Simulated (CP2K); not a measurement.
AlCl:

```xyz
2
Lattice="4.0286 0.0000 0.0000 2.0143 3.4889 0.0000 2.0143 1.1630 3.2893" Properties=species:S:1:pos:R:3 pbc="T T T"
Al    4.0286    2.3259    1.6447
Cl    0.0000    0.0000    0.0000
```

The cell was built by a generator and needn't be a form met in nature.

Base run:

```yaml
Program: CP2K 2026.2
Functional: PBE
Potentials_or_basis: POTENTIAL_UZH Al GTH-PBE-q3, Cl GTH-PBE-q7; TZV2P-MOLOPT-PBE-GTH basis
Density_cutoff: 6123 eV
k_mesh: 8 × 8 × 8
Occupations: fermi-dirac, width 0.05 eV
Spin: no spin polarisation
```

Its results: band gap on the k mesh 0.52 eV, direct; pressure 5.4 GPa.

Problem. The run is repeated on the same cell with these changes: potentials or basis from POTENTIAL_UZH Al GTH-PBE-q3, Cl GTH-PBE-q7; TZV2P-MOLOPT-PBE-GTH basis to POTENTIAL_UZH Al GTH-PBE-q3, Cl GTH-PBE-q7; ccGRB-D basis; basis sets from Al TZV2P-MOLOPT-PBE-GTH-q3, Cl TZV2P-MOLOPT-PBE-GTH-q7 to Al ccGRB-D-q3, Cl ccGRB-D-q7. What comes out?

Solution. Band gap on the k mesh 0.11 eV, direct; pressure 7.4 GPa.

Caveats: the basis of atomic orbitals isn't converged, which shifts pressures, moduli and gaps.

A k mesh can miss the band edges.

Of two timed runs behind this (PBE single point; inputs of 2 atoms), the shorter took 11 s of wall time and the longer 35 s, on one thread of Arm Neoverse V2. Launch command: `OMP_NUM_THREADS=1 cp2k.psmp -i alcl_scf.inp -o alcl_scf.out`. The hosts were shared with other jobs.
